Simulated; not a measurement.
The elements of this relaxed trial crystal are hidden behind letters.

```
lattice vectors (Å)
   1.6622   -2.3176    0.0000
   1.6622    2.3176    0.0000
   0.0000    0.0000   18.5999
fractional positions
X 0.0000 0.0000 0.5000
X 0.5000 0.5000 0.6228
X 0.5000 0.5000 0.3772
Z 0.0000 0.0000 0.7465
Z 0.0000 0.0000 0.2535
Z 0.5000 0.5000 0.1269
Z 0.0000 0.0000 0.0000
Z 0.5000 0.5000 0.8731
```

All numbers below come from DFT PBE, scalar-relativistic, plane waves, PAW. Plane waves to 420 eV, a 12×12×2 mesh through Γ for the 8-atom cell and 0.10 eV Gaussian smearing; no spin polarisation.

```
Space group                                : Cmmm (No. 65)
Conventional cell                          : a = 3.324 Å, b = 4.635 Å, c = 18.600 Å
Volume per atom                            : 17.91 Å³
Density                                    : 12.15 g/cm³
Formation energy                           : +0.05 eV/atom
Gap on the 12×12×2 mesh of the 8-atom cell : 0 eV (a metal)
```

Energies are uncorrected and count from the elements' standard states at the same level.

Question: X is a d-block element of period 4 and Z is a d-block element of period 6. Which elements are they?

Answer: X = Ti, Z = Ta, so the formula is Ta5Ti3. Density times volume gives a mean mass of 12.15 × 17.91/1.6605 = 131.0 u per atom, and this set has 131.0 u. Ti on a site of symmetry mmm is surrounded by 8 Ti at 2.83–2.85 Å and 6 Ti at 3.25–3.32 Å; Ti on a site of symmetry mm2 has 6 Ti at 2.83–2.85 Å, 2 Ta at 2.84 Å, 4 Ti at 3.25–3.32 Å and 2 Ta at 3.27 Å; Ta on a site of symmetry mm2 has 2 Ti at 2.84 Å, 6 Ta at 2.85–2.88 Å, 2 Ti at 3.27 Å and 4 Ta at 3.30–3.32 Å; 2 more sites not described. Other sets within the hints have nearly the same mass, so mass alone doesn't settle it; this one was computed.

Spin–orbit coupling, which can matter for Ta, is left out. A later test with randomly moved atoms led to a structure 22 meV/atom lower, so this end is a saddle point or a shallow minimum. Another cell of the same search, in Amm2, lies 22 meV/atom lower, so this cell isn't the stable form at this level.

Wall-clock times with 8 atoms in the input, where recorded: PBE single point, 42 s; PBE cell relaxation (2 runs), 30 s to 3.6 min each. They ran on one thread of Intel Xeon Platinum 8259CL (Skylake/Cascade Lake). Launch command: `dft run input.yaml --threads 1 --pin off --max-ram 2560MiB --backend cpu --events-out ev --progress --plain --runs-dir out`. This isn't a like-for-like benchmark. The hosts were shared, so the times are rough. The program was a development build.
